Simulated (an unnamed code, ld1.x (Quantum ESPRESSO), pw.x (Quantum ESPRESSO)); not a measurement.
# From atom to crystal: TM potential for Sr (Z = 38)

ld1.x (Quantum ESPRESSO) 7.5 input, shortened:

```
&input
   title='Sr', zed=38., rel=1, dft='PBE', iswitch=3,
   config='[Kr] 4d0 4f-2 5s2 5p0'
 /
 &inputp
   pseudotype=2, tm=.true., lloc=-2, rcloc=3.00,
   nlcc=.false.
 /
4
5S  1  0   2.00   0.00  3.65  3.65  0.0
5P  2  1   0.00   0.00  3.15  3.15  0.0
4D  3  2   0.00   0.00  2.55  2.55  0.0
4F  4  3  -2.00   0.15  3.55  3.55  0.0
 &test
   configts(1)='4d0 5s2 5p0'
 /
```

Crystal test: fcc Sr in pw.x 7.5, no spin, 10³ k-points, Fermi–Dirac smearing 0.01 Ry, cutoffs 35/140 Ry. The reference is all-electron LAPW (unnamed code) with the same functional, mesh and smearing; V0 and B0 come from Birch–Murnaghan fits to the pressures at five volumes. Errors are pseudo minus all-electron; Δ is the rms difference of the E(V) curves that follow from these fits, minima aligned, over ±6 % about the mean V0. Mesh and smearing are coarse, so the numbers serve the comparison and aren't converged zero-temperature values; the lattice is a test structure that the element need not adopt.

All-electron: a0 = 6.043 Å (V0 = 55.17 Å³/atom), B0 = 11.8 GPa.

How far does the potential miss the all-electron equation of state?

mean pressure error (GPa): -0.55. The pressure does not cross zero within the volumes sampled, so no fit is given. This is a poor potential for the solid. The logarithmic derivative shows an extra or strongly shifted pseudo pole above the reference energy (s near 1.06 Ry).

```csv
V (Å³/atom),P all-electron (GPa),P pseudo (GPa)
52.388,0.67,-0.04
53.766,0.32,-0.30
55.145,0.01,-0.54
56.524,-0.28,-0.76
57.902,-0.53,-0.95
```

At the middle volume, how do free energy and pressure move when the wave cutoff is lowered (ecutrho kept at four times it)?

| cutoff (Ry) | shift of F (meV/atom) | shift of P (GPa) |
| --- | --- | --- |
| 16 | +32.3 | -0.23 |
| 21 | +4.5 | -0.05 |
| 28 | +0.3 | -0.00 |

The run at the middle volume (47 k-points, 8 iterations) took about 5.4 s on one core of a shared host (Neoverse-V1, 32 threads, 247 GiB, load 8).
